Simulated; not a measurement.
# Could GaSbAs$_{2}$ exist in this structure?

Plane-wave DFT with scalar-relativistic PAW potentials. The crystal relaxes under PBE to P-4m2 with a = 4.195 Å, c = 6.581 Å, 28.95 Å³/atom. No spin polarisation. The structure is a made-up candidate, not known to be the stable one.

```
Ga Sb As
1.0
     4.19486    0.00000    0.00000
     0.00000    4.19486    0.00000
     0.00000    0.00000    6.58140
Ga Sb As
1 1 2
Direct
  0.50000 0.50000 0.00000
  0.00000 0.00000 0.50000
  0.50000 0.00000 0.78738
  0.00000 0.50000 0.21262
```

Task: Test it against the elements, against displacements at the zone centre and against strain.

Result:
- Energy over the elements: 0.084 eV/atom (PBE, standard states in the same functional, gases uncorrected)
- Optical modes at Γ: all 9 real, 29 to 222 cm⁻¹ (PBEsol, no gap at this level, so no LO-TO term)
- Least eigenvalue of the elastic tensor: -50 GPa (PBEsol, smearing 0.15 eV on a cell relaxed with it; where the run has no gap this value hangs on mesh and smearing)

It fails: it lies above its elements; a homogeneous strain lowers the energy. As a saddle point it would distort to lower symmetry at 0 K, though thermal motion sometimes holds such a structure on average at high temperature. The modes and the tensor belong to cells relaxed at their own level (27.31 Å³/atom for the tensor), not to the cell shown; modes and shear constants soften as a cell grows, so the larger cell shown may fail a test that the smaller one passes.

Spin-orbit coupling is left out, which matters for the bands of heavy elements.

Cost: 9 timed runs behind this needed 4.8 s to 8.9 min of wall time each (median 18 s), on 1 to 4 threads of Intel Xeon 6975P-C (Granite Rapids) or virtual AMD Turin (Zen 5), where recorded. For example: PBE cell relaxation (4 atoms), 73 s on 2 threads; PBEsol phonon run, 1.8 min on 2 threads; PBEsol elastic-constant run (4 atoms), 8.9 min on 2 threads. This isn't a like-for-like benchmark. Some hosts were shared, so the times are rough. The program was a development build.
